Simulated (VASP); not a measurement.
# Settings for GaN: molecular dynamics at constant pressure

GaN, F-43m (no. 216), 16 atoms in the cell. PBE, molecular dynamics; PAW potentials Ga, N (PBE set). VASP 6.6.1.

Wanted: mean volume within 0.5 %; mean lengths of the cell vectors within 0.3 %.

Ensemble: NpT; Target temperature (K): 300; Target pressure (GPa): 10.

POSCAR:
```
GaN
1.0
    0.0000000000      4.5070012150      4.5070012150
    4.5070012150      0.0000000000      4.5070012150
    4.5070012150      4.5070012150      0.0000000000
Ga N
8 8
Direct
    0.0000000000      0.0000000000      0.0000000000
    0.0000000000      0.0000000000      0.5000000000
    0.0000000000      0.5000000000      0.0000000000
    0.0000000000      0.5000000000      0.5000000000
    0.5000000000      0.0000000000      0.0000000000
    0.5000000000      0.0000000000      0.5000000000
    0.5000000000      0.5000000000      0.0000000000
    0.5000000000      0.5000000000      0.5000000000
    0.1250000000      0.1250000000      0.1250000000
    0.1250000000      0.1250000000      0.6250000000
    0.1250000000      0.6250000000      0.1250000000
    0.1250000000      0.6250000000      0.6250000000
    0.6250000000      0.1250000000      0.1250000000
    0.6250000000      0.1250000000      0.6250000000
    0.6250000000      0.6250000000      0.1250000000
    0.6250000000      0.6250000000      0.6250000000
```

The series start from Cutoff (eV): 520; k mesh: 2 × 2 × 2, shifted; Electronic threshold (eV): 1e-5. Each series keeps the choices made before it, and each single choice may use up half of a tolerance.

## Cutoff (eV)

| Cutoff (eV) | Mean volume (Å³/atom) | Mean lengths of the cell vectors, largest deviation against the largest value |
|---|---|---|
| 340 | 11 | 1.3 % |
| 400 | 11.32 | 0.44 % |
| 460 | 11.47 | 0.067 % |
| 520 | 11.51 | 0.027 % |
| 600 | 11.5 | 0.0063 % |
| 680 (reference) | 11.5 | 0 % |

Chosen: 520, the loosest value from which every tighter one stays within half of the tolerance.

## k mesh

| k mesh | Mean volume (Å³/atom) | Mean lengths of the cell vectors, largest deviation against the largest value |
|---|---|---|
| 1 × 1 × 1 | 11.77 | 0.75 % |
| 2 × 2 × 2, shifted | 11.51 | 0.0094 % |
| 3 × 3 × 3, Γ-centred (reference) | 11.51 | 0 % |

Chosen: 2 × 2 × 2, shifted.

## Electronic threshold (eV)

| Electronic threshold (eV) | Mean volume (Å³/atom) | Mean lengths of the cell vectors, largest deviation against the largest value |
|---|---|---|
| 0.001 | 11.51 | 0.0016 % |
| 0.0001 | 11.51 | 0.0016 % |
| 1e-5 | 11.51 | 0 % |
| 1e-6 (reference) | 11.51 | 0 % |

Chosen: 0.001.

## All choices together

| Input | Mean volume (Å³/atom) | Mean lengths of the cell vectors, largest deviation against the largest value |
|---|---|---|
| default cutoff, precision and lattice mass (naive) | 11.43 | 0.3 % |
| chosen settings | 11.51 | 0.033 % |
| reference settings throughout | 11.5 | 0 % |

The tolerance is met.

Values of the reference run: Mean lengths of the cell vectors: 6.339, 6.386, 6.383 Å.

## The input

INCAR:
```
SYSTEM = GaN
  ALGO = Normal
  EDIFF = 0.001
  ENCUT = 520
  GGA = PE
  IBRION = 0
  ISIF = 3
  ISMEAR = 0
  ISYM = 0
  KPAR = 4
  LANGEVIN_GAMMA = 10 10
  LANGEVIN_GAMMA_L = 10
  LASPH = .TRUE.
  LCHARG = .FALSE.
  LREAL = Auto
  LWAVE = .FALSE.
  MDALGO = 3
  NCORE = 2
  NELM = 60
  NELMIN = 4
  NSW = 100
  PMASS = 100
  POTIM = 1.0
  PREC = Normal
  PSTRESS = 100
  RANDOM_SEED = 513165 0 0
  SIGMA = 0.05
  TEBEG = 300
  TEEND = 300
```

KPOINTS:
```
Automatic mesh
0
Monkhorst-Pack
  2 2 2
  0 0 0
```

Commands:
```
cat potpaw_PBE.64/Ga/POTCAR potpaw_PBE.64/N/POTCAR > POTCAR
mpirun -np 8 vasp_std > vasp.out
```

Limits: 100 fs of 16 atoms are too short for converged averages; the cell is only 5.2 Å across, so each atom moves in step with near copies of itself; the cell still swings from its start, so the mean volume isn't the equilibrium one; only differences between settings count.

The chosen input took VASP 6.6.1 257 s on 8 cores (Intel Xeon 6975P-C (Granite Rapids)), a shared host.

## An input that fails: lattice mass far too small

What the run shows: Orbital orthonormalization failed in the inversion of matrix LAPACK: Routine ZPOTRF failed! kpoint: 1 spin: 1 Possible solutions for this issue are: - Please check whether the atoms are too close to each other. - Decreasing POTIM might help during relaxations or MDs. - Deleting CHGCAR or WAVECAR if incompatible with the structure. - Try calculating without symmetrizing (ISYM = 0 or ISYM = -1). ….

Changes against the starting input:
```
- PMASS = 100
+ PMASS = 0.05
```
